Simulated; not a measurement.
**KYO2: a single-point run**

Wanted: a converged single-point run for KYO2, and a check of what comes out. The structure is shown as the input types it. The cell is built on a prototype (ordering on rocksalt) and needn't be the phase found in nature.

Method: density functional or hybrid calculation with the settings of its input, plane waves (as first typed).

1 further run of the same task is left out (it didn't finish).

## 1. The system as given

It takes space group R-3m (No. 166, trigonal). Conventional cell: a = 3.456 Å, b = 3.456 Å, c = 18.582 Å, α = 90.00°, β = 90.00°, γ = 120.00°. K (site symmetry -3m) has 6 O at 2.79 Å as nearest neighbours. Y (site symmetry -3m) has 6 O at 2.30 Å as nearest neighbours. O (site symmetry 3m) is surrounded by 3 Y at 2.30 Å and 3 K at 2.79 Å.

Structure file:

```cif
data_structure
_symmetry_space_group_name_H-M 'P 1'
_symmetry_Int_Tables_number 1
_cell_length_a 6.5074
_cell_length_b 6.5074
_cell_length_c 6.5074
_cell_angle_alpha 30.802
_cell_angle_beta 30.802
_cell_angle_gamma 30.802
_cell_volume 64.08
loop_
_atom_site_label
_atom_site_type_symbol
_atom_site_fract_x
_atom_site_fract_y
_atom_site_fract_z
_atom_site_occupancy
K1 K 0.00000 0.00000 0.00000 1
Y1 Y 0.50000 0.50000 0.50000 1
O1 O 0.22875 0.22875 0.22875 1
O2 O 0.77125 0.77125 0.77125 1
```

## 2. Running it

Contents of input.yaml:

```yaml
crystal:
  lattice:
    - [1.7281701759, 0.9977595163, 6.1938577118]
    - [-1.7281701759, 0.9977595163, 6.1938577118]
    - [0.0, -1.9955190326, 6.1938577118]
  atoms:
    - { symbol: K, position: [1.0, 0.0, 0.0] }
    - { symbol: "Y", position: [0.5, 0.5, 0.5] }
    - { symbol: O, position: [0.2287502899, 0.2287502899, 0.2287502899] }
    - { symbol: O, position: [0.7712497101, 0.7712497101, 0.7712497101] }
kpoints:
  mp_grid: { grid: [6, 6, 6] }
hamiltonian:
  xc: r2scan
scf:
  occupations: { method: fixed }
  n_extra_bands: 5
  max_iter: 74
output:
  forces: true
  stress: true
  eigenvalues: true
basis:
  ecutwfc: 160
```

Launch:

```sh
> dft run input.yaml --threads 4 --pin off --max-ram 3686MiB --backend cpu --events-out ev --progress --plain --runs-dir out
```

What happens when this is run?

The program finished normally, with warnings (cutoff below recommended). Its log warns: «basis.ecutwfc = 160 eV is below the records' recommended 500 eV ...»

In the input, basis.ecutwfc is 160. With so few plane waves the basis is incomplete by a wide margin. The potentials' recommended cutoff is 500 eV.

The test: delete basis.ecutwfc (the default then holds).

Of two timed runs behind this (inputs of 4 atoms), the shorter took 0.76 s of wall time and the longer 2.2 s, on 4 threads (processor not recorded). For example: r2SCAN single point, 2.2 s. The program was a development build.
